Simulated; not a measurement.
The calculation used DFT PBE, scalar-relativistic, plane waves, PAW. Settings: cutoff 420 eV, Γ-centred meshes spaced at most about 0.3 Å⁻¹, and about 0.25 Å⁻¹ or finer for metals (2π included), Gaussian smearing. No spin polarisation.

Energies over the elements count from the elements' standard structures at the same level, with no fitted energy shifts.

These are static total energies at zero pressure. The comparison covers the computed candidates alone. Weakly bound directions are ill-defined at this level, which has no dispersion term. These runs have no spin–orbit coupling, which can matter for Bi and Te. The reference form of Te is held partly by dispersion forces, which this level lacks.

A search for ScBiTe3 gave 5 distinct relaxed structures. Coordination counts Te atoms around Bi and Sc (those within 1.25 times the shortest such distance or 1.15 times the sum of covalent radii; the shortest distance is added where it is long for a bond). Cells relaxed within their symmetry can be saddle points.

Problem. What is the best candidate for ScBiTe3?

Solution. The one with space group P4mm (No. 99), reached from: random cell. It has a = 4.443 Å, c = 8.749 Å, 34.5 Å³/atom, no gap on the mesh. Sc is surrounded by 5 Te at 2.85–2.95 Å and 4 Bi at 3.77 Å; around Bi lie 4 Te at 3.23 Å and 4 Sc at 3.77 Å; Te on a site of symmetry 2mm has 2 Sc at 2.95 Å and 4 Te at 3.14 Å; around Te on a site of symmetry 4mm lie 1 Sc at 2.85 Å and 4 Bi at 3.23 Å. Its energy over the elements is −0.38 eV/atom. A negative formation energy is needed for stability but isn't enough: competing phases decide. An observed structure of this formula, if there is one, may be missing.

```xyz
5
Lattice="4.4427 0.0000 0.0000 0.0000 4.4427 0.0000 0.0000 0.0000 8.7485" Properties=species:S:1:pos:R:3 pbc="T T T"
Sc    0.0000    0.0000    6.0856
Bi    2.2214    2.2214    8.1699
Te    2.2214    0.0000    4.1485
Te    0.0000    2.2214    4.1485
Te    0.0000    0.0000    0.1857
```

Problem. How much higher is the P4/mmm structure with 33.2 Å³/atom and coordination Sc 8, Bi 6 (reached from: random cell)?

Solution. 49 meV/atom. It has no gap on its mesh.

Problem. How much higher is the Pm-3m structure with 33.8 Å³/atom and coordination Sc 6, Bi 12 from 3.9 Å (reached from: Pr3InO type (Pm-3m))?

Solution. 212 meV/atom. It has the cubic perovskite type. It has no gap on its mesh.
